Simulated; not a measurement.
Computed with DFT PBE, scalar-relativistic, plane waves, PAW. The screen uses 420 eV, coarse Γ-centred meshes (up to 0.6 Å⁻¹ on the start cell), Gaussian smearing of 0.2 eV, tolerances of 0.08 eV/Å and 0.8 GPa and 16 steps at most, with the symmetry of each start kept. No spin polarisation. Energies are free energies per atom, good to about 0.1 eV/atom between metallic cells, end volumes are rough, and groups of ends are read at 0.1 Å.

Two unrelaxed guesses for Rb₃Zn₂:

A.

Space group R-3c:H (No. 167). a = 6.974 Å, b = 6.974 Å, c = 18.900 Å, α = 90.00°, β = 90.00°, γ = 120.00°
```
atom  site  symmetry       x       y       z
  Rb   18e        .2  0.6400  0.6667  0.4167
  Zn   12c        3. 0.6667  0.3333  0.1818
```

B.

Space group R-3m:H (No. 166). a = 6.935 Å, b = 6.935 Å, c = 12.435 Å, α = 90.00°, β = 90.00°, γ = 120.00°
| atom | site | symmetry | x | y | z |
| --- | --- | --- | --- | --- | --- |
| Rb | 9d | .2/m | 0.1667 | 0.3333 | 0.8333 |
| Zn | 3b | -3m | 0.3333 | 0.6667 | 0.1667 |
| Zn | 3a | -3m | 0.0000 | 0.0000 | 0.0000 |

Question: Compare their energies before and after the relaxation.

Answer: As given, B is lower by 0.54 eV/atom. Relaxed, A is lower by 0.18 eV/atom, so the order turns round. A goes from R-3c at 26.5 Å³/atom to R-3c at 54.1 Å³/atom and gains 1.24 eV/atom. B goes from R-3m at 34.5 Å³/atom to R-3m at 66.9 Å³/atom and gains 0.52 eV/atom. The closest pair in A goes from Rb–Zn at 2.74 Å to Zn–Zn at 2.59 Å. The closest pair in B goes from Rb–Zn at 2.88 Å to Rb–Zn at 3.50 Å. At the end: counting all near atoms (those within 1.25 times the shortest distance at each site; a plus sign parts nearer from farther groups; a slash parts the counts of unlike sites), A has Rb 4, Zn 1 and B has Rb 2, Zn 6/6+6.

Time and hardware: of two of the runs behind this (PBE cell relaxation; inputs of 5 to 10 atoms), the shorter took 36 s of wall time and the longer 2.8 min, on one thread of Arm Neoverse V1. Launch command: `dft run input.yaml --threads 1 --pin off --max-ram 2560MiB --backend cpu --events-out ev --progress --plain --runs-dir out`. The hosts were shared, and the program was a development build.
